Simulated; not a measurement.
Theory: DFT PBE, scalar-relativistic, plane waves, PAW. Settings: cutoff 420 eV, Γ-centred meshes spaced at most about 0.3 Å⁻¹, and about 0.25 Å⁻¹ or finer for metals (2π included), Gaussian smearing. No spin polarisation in the final relaxations.

All energies are static (0 K, no zero-point motion). All come from trial cells, and lower structures may exist.

Problem. These unrelaxed guesses for KNb₃O are each relaxed within their symmetry. Order them by the energy at which they end, lowest first.
A.

Space group P4/mmm (No. 123). a = 4.065 Å, b = 4.065 Å, c = 6.909 Å, α = 90.00°, β = 90.00°, γ = 90.00°
```tsv
atom	site	symmetry	x	y	z
K	1d	4/mmm	0.5000	0.5000	0.5000
Nb	1c	4/mmm	0.5000	0.5000	0.0000
Nb	2g	4mm	0.0000	0.0000	0.8559
O	1b	4/mmm	0.0000	0.0000	0.5000
```

B.

Space group Amm2 (No. 38). a = 4.453 Å, b = 6.344 Å, c = 6.352 Å, α = 90.00°, β = 90.00°, γ = 90.00°
```json
{"atom": "K", "site": "2b", "symmetry": "mm2", "x": "0.5000", "y": "0.5000", "z": "0.9690"}
{"atom": "Nb", "site": "4e", "symmetry": "m..", "x": "0.5000", "y": "0.2600", "z": "0.2220"}
{"atom": "Nb", "site": "2a", "symmetry": "mm2", "x": "0.0000", "y": "0.5000", "z": "0.9800"}
{"atom": "O", "site": "2a", "symmetry": "mm2", "x": "0.0000", "y": "0.0000", "z": "0.0000"}
```

C.

Space group Pm-3m (No. 221). a = 4.319 Å, b = 4.319 Å, c = 4.319 Å, α = 90.00°, β = 90.00°, γ = 90.00°
```csv
atom,site,symmetry,x,y,z
K,1a,m-3m,0.0000,0.0000,0.0000
Nb,3c,4/mm.m,0.5000,0.5000,0.0000
O,1b,m-3m,0.5000,0.5000,0.5000
```

Solution. A (ends in P4/mmm, 0 meV/atom), B (ends in Amm2, 0.32 eV/atom), C (ends in Pm-3m, antiperovskite type, 0.64 eV/atom).

A magnetic state wasn't ruled out in cells without spin, among them P4/mmm, Amm2, Pm-3m. With atoms moved at random, P4/mmm came back. Other cells relaxed within their symmetry can be saddle points. Some candidate types were left out of the draw beforehand, so a known form may be missing.

Cost: 3 of the runs behind this (PBE cell relaxation; inputs of 5 atoms) took 12 s to 3.5 min of wall time each, on one thread of Intel Xeon 6975P-C (Granite Rapids). Launch command: `dft run input.yaml --threads 1 --pin off --max-ram 2560MiB --backend cpu --events-out ev --progress --plain --runs-dir out`. The hosts were shared, so the times are rough. The program was a development build.
